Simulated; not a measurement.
**Pd$_{2}$PtSe$_{6}$ (P-31m)**

These are results of DFT PBE, scalar-relativistic, plane waves, PAW, not measurements.

Cutoff 420 eV; k points 6×6×8 on the computed 9-atom cell (Γ-centred); Gaussian smearing, width 0.10 eV; no spin polarisation.

The structure is relaxed at this level of theory with its symmetry kept, and needn't be the ground state of this composition.

```cif
data_structure
_symmetry_space_group_name_H-M 'P-31m'
_symmetry_Int_Tables_number 162
_cell_length_a 6.5775
_cell_length_b 6.5775
_cell_length_c 5.0319
_cell_angle_alpha 90.000
_cell_angle_beta 90.000
_cell_angle_gamma 120.000
_cell_volume 188.53
loop_
_atom_site_label
_atom_site_type_symbol
_atom_site_symmetry_multiplicity
_atom_site_Wyckoff_symbol
_atom_site_fract_x
_atom_site_fract_y
_atom_site_fract_z
_atom_site_occupancy
Pd1 Pd 2 c 0.66667 0.33333 0.00000 1
Pt1 Pt 1 a 0.00000 0.00000 0.00000 1
Se1 Se 6 k 0.00000 0.33093 0.25652 1
```

| Item | Value |
| --- | --- |
| Space group | P-31m (No. 162) |
| Volume per atom | 141.4 bohr³ |
| Formation energy from the elements' standard states (uncorrected) | -0.315 eV/atom |
| Kohn–Sham band gap | none (metal) |
| Density of states at the Fermi level | 2.2 states/eV per cell |
| Orbital (Löwdin) character within 0.5 eV of the Fermi level | Se 4p 69 %, Pd 4d 20 % |
| Bader charge by site (e) | Pd (2 in the cell) 0.21, Pt (1 in the cell) 0.09, Se (6 in the cell) -0.09 |

Spin-orbit coupling is left out, which matters for the bands of heavy elements. The cell holds layers, chains or molecules and no dispersion correction was added, so their binding is poorly described.

The cell was found from a structure generator's guess, not taken from experiment. Löwdin shares on free-atom orbitals overweight diffuse shells.

Wall time of the runs with 9 atoms in the input, where recorded: PBE cell relaxation, 4 min; PBE single point, 4.3 min. They ran on one thread of Intel Xeon at 2.7 GHz. Launch command: `dft run input.yaml --threads 1 --pin off --max-ram 2560MiB --backend cpu --events-out ev --progress --plain --runs-dir out`. This isn't a like-for-like benchmark. The hosts were shared, so the times are rough. The program was a development build.
